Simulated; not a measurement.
Level of theory: DFT PBE, scalar-relativistic, plane waves, PAW. All cells share a 420 eV cutoff and Γ-centred k meshes spaced at most about 0.3 Å⁻¹ (about 0.25 or finer for metals, 2π included). No spin polarisation in the final relaxations.

All energies are static (0 K, no zero-point motion). All come from trial cells, and lower structures may exist.

Question: These unrelaxed guesses for ZnInP are each relaxed within their symmetry. Order them by the energy at which they end, lowest first.
A.

```
Zn In P
1.0
     2.39016    1.37996    3.12221
    -2.39016    1.37996    3.12221
     0.00000   -2.75991    3.12221
Zn In P
1 1 1
Direct
  0.35733 0.35733 0.35733
  0.99630 0.99630 0.99630
  0.49537 0.49537 0.49537
```

B.

```
Zn In P
1.0
     4.07010    0.00000    0.00000
     0.00000    4.07010    0.00000
     0.00000    0.00000    7.75993
Zn In P
2 2 2
Direct
  0.00000 0.00000 0.00000
  0.50000 0.50000 0.00000
  0.50000 0.00000 0.65200
  0.00000 0.50000 0.34800
  0.50000 0.00000 0.22500
  0.00000 0.50000 0.77500
```

C.

```
Zn In P
1.0
     3.66967    0.00000    0.00000
    -1.83484    3.17803    0.00000
     0.00000    0.00000    5.44716
Zn In P
1 1 1
Direct
  0.00000 0.00000 0.50000
  0.33333 0.66667 0.50000
  0.33333 0.66667 0.00000
```

D.

```
Zn In P
1.0
     3.75983    0.00000    0.00000
     0.00000    3.75983    0.00000
     0.00000    0.00000    3.92636
Zn In P
1 1 1
Direct
  0.50000 0.50000 0.50000
  0.00000 0.00000 0.00000
  0.50000 0.50000 0.00000
```

Answer: B (ends in P4/nmm, 0 meV/atom), A (ends in R3m, 123 meV/atom), D (ends in P4/mmm, 257 meV/atom), C (ends in P-6m2, 0.80 eV/atom).

Weakly bound directions are ill-defined at this level, which has no dispersion term (P4/nmm), and this can change margins and order among such cells. Cells relaxed within their symmetry can be saddle points. Some structure types and database cells were kept out of the candidates from the start, so a known form may be missing.

Run times: 4 of the runs behind this (PBE cell relaxation; inputs of 3 to 6 atoms) took 61 s to 2.3 min of wall time each, on one thread of Arm Neoverse V2. Launch command: `dft run input.yaml --threads 1 --pin off --max-ram 2560MiB --backend cpu --events-out ev --progress --plain --runs-dir out`. The hosts were shared, so the times are rough. The program was a development build.
